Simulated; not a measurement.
SnCl2 as a single layer and stacked, in a PAW code: the sheet was relaxed with r2SCAN, the bulk with r2SCAN+rVV10. No spin polarisation and no zero-point or thermal terms; whether a cell exists isn't addressed.

- 1T monolayer: in-plane lattice: a = 4.257 Å, b = 4.257 Å, γ = 120.0°; thickness between the outer nuclei 2.97 Å. Sn is surrounded by 6 Cl at 2.87 Å; Cl is surrounded by 3 Sn at 2.87 Å.
- CdI2 type: the symmetry is P-3m1 (No. 164, trigonal); a = 4.230 Å, c = 5.734 Å in the conventional setting, 29.62 Å³ an atom. Sn is surrounded by 6 Cl at 2.86 Å; Cl is surrounded by 3 Sn at 2.86 Å.

Bulk gaps (eV; d direct, i indirect): CdI2 type: r2SCAN 2.29 i (H → A), HSE06 2.85 i (H → A), PBE0 3.55 i (H → A).

Task: What happens to the gap in the single layer?

Result: r2SCAN 2.64 i (K → Γ), HSE06 3.18 i (K → Γ), PBE0 3.89 i (K → Γ) eV. With r2SCAN that is +0.34 eV against CdI2 type. With HSE06 that is +0.33 eV against CdI2 type. With PBE0 that is +0.34 eV against CdI2 type.

Task: How does the in-plane lattice length compare?

Result: 4.257 Å in the sheet, 4.230 Å in CdI2 type (the functionals differ).

Spin-orbit coupling is left out.

The meshes of the hybrids are coarse, so their gaps aren't converged to the digits shown.

Cost: 13 timed runs behind this (inputs of 3 atoms) needed 4.8 to 93 s of wall time each (median 28 s), on 2 threads of AMD EPYC 7R13 (Zen 3) or Arm Neoverse V1, plus one NVIDIA H100 GPU for 4 of the runs. The hosts were shared, and the program was a development build.
